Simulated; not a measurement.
## Zr₃TiC₄: competing structures

Theory: DFT PBE, scalar-relativistic, plane waves, PAW. Settings: cutoff 420 eV, Γ-centred meshes spaced at most about 0.3 Å⁻¹, and about 0.25 Å⁻¹ or finer for metals (2π included), Gaussian smearing. No spin polarisation.

Energies over the elements count from the elements' standard structures at the same level, with no fitted energy shifts.

These are static total energies at zero pressure. The comparison covers the computed candidates alone. The k mesh leaves some 4 meV/atom of noise in the energy of each metallic cell. The reference form of C is held partly by dispersion forces, which this level lacks.

Invented guesses were relaxed alike, and ends that match in structure were merged. ΔE counts from the first row. Coordination counts C atoms around Ti and Zr (those within 1.25 times the shortest such distance or 1.15 times the sum of covalent radii, 1.27 where that leaves under three). The ends were matched against large subsets of the Crystallography Open Database and the Materials Project, so a missing match doesn't prove that a structure is unreported.

```json
{"#": "1", "reached from": "Zr and Ti ordered on rock salt sites", "type and space group": "Cmmm (No. 65)", "atoms": "8", "Å³/atom": "12.4", "coordination": "Zr 6, Ti 6", "ΔE (meV/atom)": "0", "gap on mesh (eV)": "0.00", "in databases": "no match"}
{"#": "2", "reached from": "Zr and Ti ordered on rock salt sites", "type and space group": "P4/mmm (No. 123)", "atoms": "8", "Å³/atom": "12.4", "coordination": "Zr 6, Ti 6", "ΔE (meV/atom)": "5", "gap on mesh (eV)": "0.00", "in databases": "no match"}
{"#": "3", "reached from": "Zr and Ti ordered on rock salt sites", "type and space group": "Pm-3m (No. 221)", "atoms": "8", "Å³/atom": "12.4", "coordination": "Zr 6, Ti 6", "ΔE (meV/atom)": "13", "gap on mesh (eV)": "0.00", "in databases": "no match"}
```

The first two are tied within the noise. The first: Space group Cmmm (No. 65), orthorhombic, a = 6.538 Å, b = 9.243 Å, c = 3.276 Å. Zr on a site of symmetry mmm is surrounded by 6 C at 2.36 Å, 2 Ti at 3.27 Å and 10 Zr at 3.27–3.28 Å; Zr on a site of symmetry 2/m is surrounded by 6 C at 2.31 Å, 8 Zr at 3.27–3.28 Å and 4 Ti at 3.27 Å; Ti is surrounded by 6 C at 2.27 Å, 10 Zr at 3.27 Å and 2 Ti at 3.28 Å; C on a site of symmetry m2m has 1 Ti at 2.27 Å and 5 Zr at 2.31–2.36 Å; C on a site of symmetry 2mm is surrounded by 2 Ti at 2.27 Å and 4 Zr at 2.31–2.36 Å. Its energy over the elements is −0.80 eV/atom. It lies below the elements, which doesn't yet make it stable against other compounds or structures. An observed structure of this formula, if there is one, may be missing.

Space group Cmmm (No. 65). a = 6.538 Å, b = 9.243 Å, c = 3.276 Å, α = 90.00°, β = 90.00°, γ = 90.00°
```csv
atom,site,symmetry,x,y,z
Zr,2a,mmm,0.0000,0.0000,0.0000
Zr,4f,..2/m,0.2500,0.2500,0.5000
Ti,2b,mmm,0.5000,0.0000,0.0000
C,4i,m2m,0.5000,0.2452,0.0000
C,4h,2mm,0.2597,0.0000,0.5000
```

The second: Space group P4/mmm (No. 123), tetragonal, a = 3.280 Å, c = 9.233 Å. Zr on a site of symmetry 4mm is surrounded by 6 C at 2.24–2.37 Å and 4 Ti at 3.23 Å; Zr on a site of symmetry 4/mmm has 6 C at 2.32–2.40 Å; Ti is surrounded by 6 C at 2.22–2.32 Å and 8 Zr at 3.23 Å; around C on a site of symmetry 4/mmm lie 2 Zr at 2.24 Å and 4 Ti at 2.32 Å; 2 more sites not described. Counting C atoms around Ti and Zr, the first and the second both have Zr 6, Ti 6. Shaken at random and relaxed again, row 1 came back. Cells without such a test can be saddle points.

```
Zr Ti C
1.0
     3.27963    0.00000    0.00000
     0.00000    3.27963    0.00000
     0.00000    0.00000    9.23298
Zr Ti C
3 1 4
Direct
  0.00000 0.00000 0.24287
  0.50000 0.50000 0.50000
  0.00000 0.00000 0.75713
  0.50000 0.50000 0.00000
  0.00000 0.00000 0.00000
  0.50000 0.50000 0.24036
  0.00000 0.00000 0.50000
  0.50000 0.50000 0.75964
```
